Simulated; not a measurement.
# LaNbO4 (scheelite): a single-point run

The task is a single-point run on LaNbO4 (scheelite). The structure is shown as the input types it.

Computed with an electronic-structure code (DFT PBE, scalar-relativistic, plane waves, PAW, unless a step's input says otherwise).

1 further run of the same task is left out (it didn't finish).

## (1) Starting point

The structure is tetragonal, space group I4_1/a (No. 88). The conventional cell has a = 5.432 Å, b = 5.432 Å, c = 11.740 Å, α = 90.00°, β = 90.00°, γ = 90.00°. Around Nb (site symmetry -4) lie 4 O at 1.88 Å. La (site symmetry -4) is surrounded by 8 O at 2.52 to 2.53 Å. O (site symmetry 1) is surrounded by 1 Nb at 1.88 Å and 2 La at 2.52 to 2.53 Å.

Coordinates:

```
Nb La O
1.0
    -2.71610    2.71610    5.86998
     2.71610   -2.71610    5.86998
     2.71610    2.71610   -5.86998
Nb La O
2 2 8
Direct
  0.25000 0.75000 0.50000
  0.50000 0.50000 0.00000
  0.75000 0.25000 0.50000
  0.00000 0.00000 0.00000
  0.08928 0.99315 0.41242
  0.58073 0.67685 0.58758
  0.74315 0.83073 0.40388
  0.42685 0.33928 0.59612
  0.66072 0.25685 0.08758
  0.16927 0.57315 0.91242
  0.00685 0.41927 0.09612
  0.32315 0.91072 0.90388
```

## (2) The calculation

The input, input.yaml:

```yaml
crystal:
  lattice:
    - [-2.7161015597, 2.7161015597, 5.8699776573]
    - [2.7161015597, -2.7161015597, 5.8699776573]
    - [2.7161015597, 2.7161015597, -5.8699776573]
  atoms:
    - { symbol: Nb, position: [0.25, 0.75, 0.5] }
    - { symbol: Nb, position: [0.5, 0.5, 0.0] }
    - { symbol: La, position: [0.75, 0.25, 0.5] }
    - { symbol: La, position: [0.0, 0.0, 0.0] }
    - { symbol: O, position: [0.089275829325, 0.99315084805, 0.412423454625] }
    - { symbol: O, position: [0.580727393425, 0.6768523747, 0.587576545375] }
    - { symbol: O, position: [0.74315084805, 0.830727393425, 0.403875018725] }
    - { symbol: O, position: [0.4268523747, 0.339275829325, 0.596124981275] }
    - { symbol: O, position: [0.660724170675, 0.25684915195, 0.087576545375] }
    - { symbol: O, position: [0.169272606575, 0.5731476253, 0.912423454625] }
    - { symbol: O, position: [0.00684915195, 0.419272606575, 0.096124981275] }
    - { symbol: O, position: [0.3231476253, 0.910724170675, 0.903875018725] }
basis:
  ecutwfc: 420
  ecutrho_ratio: 4
kpoints:
  mp_grid: { grid: [6, 6, 6] }
hamiltonian:
  xc: pbe
scf:
  occupations: { method: gaussian, width: 0.05 }
  convergence: { dr2_threshold: 0.0 }
  max_iter: 60
output:
  forces: true
  stress: true
```

Started as:

```
$ dft run input.yaml --threads 4 --pin off --max-ram 8192MiB --backend cpu --events-out ev --progress --plain --runs-dir out
```

Log:

```text
Error: invalid value for `scf.convergence.dr2_threshold`: must be finite and > 0; got 0 eV
```

It took 0.02 s on 4 threads of Arm Neoverse V1, shared host; peak memory 0.03 GiB.

## (3) Reading the log

The program refused the input before any cycle. Its message: «invalid value for `scf.convergence.dr2_threshold`: must be finite and > 0; got 0 eV»

The suspect setting: scf.convergence.dr2_threshold is 0.0. A value lies outside the range that the key allows.

Fix: delete scf.convergence.dr2_threshold (the default then holds).

## (4) The mended run

Other changes include scf.max_iter, kpoints.band_path, scf.n_extra_bands, output requests.

The input, input.yaml:

```yaml
crystal:
  lattice:
    - [-2.7161015597, 2.7161015597, 5.8699776573]
    - [2.7161015597, -2.7161015597, 5.8699776573]
    - [2.7161015597, 2.7161015597, -5.8699776573]
  atoms:
    - { symbol: Nb, position: [0.25, 0.75, 0.5] }
    - { symbol: Nb, position: [0.5, 0.5, 0.0] }
    - { symbol: La, position: [0.75, 0.25, 0.5] }
    - { symbol: La, position: [0.0, 0.0, 0.0] }
    - { symbol: O, position: [0.0892758293, 0.9931508481, 0.4124234546] }
    - { symbol: O, position: [0.5807273934, 0.6768523747, 0.5875765454] }
    - { symbol: O, position: [0.7431508481, 0.8307273934, 0.4038750187] }
    - { symbol: O, position: [0.4268523747, 0.3392758293, 0.5961249813] }
    - { symbol: O, position: [0.6607241707, 0.2568491519, 0.0875765454] }
    - { symbol: O, position: [0.1692726066, 0.5731476253, 0.9124234546] }
    - { symbol: O, position: [0.0068491519, 0.4192726066, 0.0961249813] }
    - { symbol: O, position: [0.3231476253, 0.9107241707, 0.9038750187] }
basis:
  ecutwfc: 420
  ecutrho_ratio: 4
kpoints:
  mp_grid: { grid: [6, 6, 6] }
  band_path:
    path:
      - [[0.0, 0.0, 0.0], [0.0, 0.0, 0.5], [0.25, 0.25, 0.25], [0.0, 0.5, 0.0], [0.0, 0.0, 0.0], [0.5, 0.5, -0.5], [0.3035253, 0.6964747, -0.3035253]]
      - [[-0.3035253, 0.3035253, 0.3035253], [0.0, 0.0, 0.0]]
      - [[0.0, 0.0, 0.5], [-0.1070506, 0.1070506, 0.5]]
      - [[0.5, 0.5, -0.1070506], [0.5, 0.5, -0.5]]
    npoints: 10
hamiltonian:
  xc: pbe
scf:
  occupations: { method: gaussian, width: 0.05 }
  n_extra_bands: 37
output:
  forces: true
  stress: true
  eigenvalues: true
  populations: true
  hubbard: { sites: [{ species: La, l: f }] }
  dos: { projected: true, de: 0.02, nscf_kmesh: { grid: [9, 9, 9] } }
  bader: false
  write_density: true
  write_potential: true
  elf: true
  volumetric_format: npy
```

Started as:

```
$ dft run input.yaml --threads 4 --pin off --max-ram 8192MiB --backend cpu --events-out ev --progress --plain --runs-dir out
```

From the output:

```text
[...]
Basis set: ecut = 420 eV, 3419 PW (Γ), exchange–correlation on 96×96×96 points (8 copies of the dense FFT grid, shifted against one another)
[...]
k-points: 36 of 216
[...]
SCF iter   1: F=—  HF=-26162.355171 eV  |F-HF|=—  |Δ(HF+E_count)|=         —  Δρ=2.04e-3  dr2=4.45e-3  ethr=1.77e-3  ⟨swp⟩=5.8  Hψ=11990  notcnv=0  defer=241
preconditioner: auto → Resta (q_TF=auto, 2.473 Å⁻¹)  ε∞=4.5  [insulator: Δε(μ)=4.134 eV  Ē_g=13.196 eV  σ=0.050 eV  W_gap=1.00  n_scr=36 (ndim 8)  ℏωp=24.6 eV  f_vac=0.028  D(μ)=0.00/eV (n_scr^D=0)  ε∞_Penn≈4.5]
SCF iter   2: F=—  HF=-26162.360472 eV  |F-HF|=—  |Δ(HF+E_count)|=   5.30e-3  Δρ=1.15e-3  dr2=9.25e-4  ethr=4.63e-6  ⟨swp⟩=2.5  Hψ=5252  notcnv=0  defer=385
[...]
SCF iter   5: F=—  HF=-26162.361470 eV  |F-HF|=—  |Δ(HF+E_count)|=   1.55e-4  Δρ=2.73e-5  dr2=1.46e-6  ethr=1.51e-8  ⟨swp⟩=2.1  Hψ=3168  notcnv=0  defer=385
SCF iter   6: F=-26162.361472 eV  HF=-26162.361472 eV  |F-HF|=8.70e-8  |Δ(HF+E_count)|=   1.42e-6  Δρ=6.22e-6  dr2=7.15e-8  ethr=1.04e-10  ⟨swp⟩=12.4  Hψ=21624  notcnv=0
[...]
SCF converged after 6 iterations
Free energy (F): -26162.361472 eV
[...]
E sigma→0 (E₀):  -26162.361472 eV
Fermi energy:    10.380799 eV
[...]
  P = ⅓ Tr σ = 0.0007 GPa (0.007 kbar)
[...]
```

Run time: 42 s. Hardware: 4 threads of Arm Neoverse V1, shared host; peak memory 1.3 GiB.

Axes a, b and c in the maps are those of this run's conventional cell (a, b, c = 5.432, 5.432, 11.740 Å).

Density in a lattice plane of the grid's cell (edges 5.43 and 11.74 Å, at 0.000 of the third edge), which holds Nb and La.

Values in e/Å³, 12 rows by 6 columns:
```
0.83 0.20 0.07 0.05 0.07 0.20
0.05 0.07 0.20 0.83 0.20 0.07
0.02 0.04 1.05 1.35 1.05 0.04
0.03 0.08 0.24 0.83 0.24 0.08
0.54 0.50 0.33 0.05 0.33 0.50
4.25 0.96 0.08 0.02 0.08 0.96
0.54 0.17 0.05 0.03 0.05 0.17
0.03 0.05 0.17 0.54 0.17 0.05
0.02 0.08 0.96 4.25 0.96 0.08
0.05 0.33 0.50 0.54 0.50 0.33
0.83 0.24 0.08 0.03 0.08 0.24
1.35 1.05 0.04 0.02 0.04 1.05
```
Columns run along the first of these edges and rows up along the second, over one cell in 6 and 12 even steps from the bottom left corner. Atoms in the plane (fractional): Nb at (0.50, 0.25), Nb at (0.00, 0.50), La at (0.50, 0.75), La at (0.00, 0.00).

ELF in the same plane.

Ten even steps from ' ' (0.01) to '@' (0.85):
```
%%@@##              ##@@
**--                  --
          --**--        
        ##@@%%@@##      
      ::@@++  ++@@::    
        ##@@%%@@##      
  ..--::..--**--..::--..
  ..**%%**..  ..**%%**..
@@##::##**::  ::**##::##
  %%==....      ....==%%
@@%%::              ::%%
    ..              ..  
        ..      ..      
        ::%%@@%%::      
    ....==%%  %%==....  
  ::**##::##@@##::##**::
  ..**%%**..  ..**%%**..
**--..::--..  ..--::..--
%%@@##              ##@@
  ++@@::          ::@@++
```
Columns run along the first of these edges and rows up along the second, over one cell in 12 and 20 even steps from the bottom left corner. Atoms in the plane (fractional): Nb at (0.50, 0.25), Nb at (0.00, 0.50), La at (0.50, 0.75), La at (0.00, 0.00).

Both are smooth fields of the valence electrons: close to the nuclei they are not physical.

The highest ELF values outside the cores: 0.85 in the shell around O, 0.6 Å from O; 0.84 beside O, off the lines to its neighbours, 0.6 Å from O.

## (5) Summary of results

| quantity | value |
| --- | --- |
| first try | refused |
| cause | value out of range |
| second try | converged, 6 SCF cycles |
| energy (zero set by the potentials) | -26162.3615 eV |
| pressure | 0.00 GPa |
| gap on the mesh | 4.16 eV |
| largest force | 0.000 eV/Å |

With the input mended the run converges in 6 SCF cycles. The gap of the reference lacks spin-orbit coupling, though the cell holds La.
